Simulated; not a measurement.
## Competing defect configurations in monoclinic HfO2, charge +1

Calculated with an electronic-structure code (density functional theory, PAW, plane waves); no spin–orbit coupling unless a column names it. Supercell Hf32O63F, charge +1, a = 10.192 Å, b = 10.353 Å, c = 10.541 Å, α = 90.00°, β = 99.61°, γ = 90.00°, the single k point (¼, ¼, ¼) without its symmetry partners. All starts hold the same atoms, so total energies compare directly. Each was relaxed with PBEsol in a fixed cell; other functionals are single points on PBEsol atoms.

Starts (places in fractions of the cell):
- start 1: F started on an O site at (0.276, 0.629, 0.510)
- start 2: F started on an O site at (0.464, 0.419, 0.580)

Which start is likely to end lowest, and by about how much?

PBEsol: start 2, by 0.51 eV over the next; HSE06: start 2, by 0.53 eV over the next.

```
  start  PBEsol energy above the lowest (eV)  HSE06 energy above the lowest (eV)  moment (μB; PBEsol, HSE06)        nearest atoms at the end (Å)
start 1                                 0.51                                0.53                 0 (no spin)  Hf 2.21, Hf 2.29, Hf 2.30, Hf 2.42
start 2                                 0.00                                0.00                 0 (no spin)   Hf 2.15, Hf 2.18, Hf 2.27, O 2.48
```

The functionals agree on the lowest. By HSE06 the Boltzmann weight of the second against the lowest is about 0.002 at 1000 K, before site counts and vibrations.

Nearest atoms count from the first placed atom, else from the first vacant site. Each end is a point of small forces, not tested as a minimum, and a lower structure may exist that no start reached.

Wall times with 96 atoms in the input: PBEsol relaxation (2 runs), 7.5 to 34 s each; HSE06 single point (2 runs), 52 s to 2.3 min each. They ran on one NVIDIA GB200 or H100 GPU, with 4 to 8 threads of AMD EPYC 7R13 or Arm Neoverse V2. The times give a sense of scale, and aren't a controlled comparison. The hosts were shared with other jobs. The program was a development build.
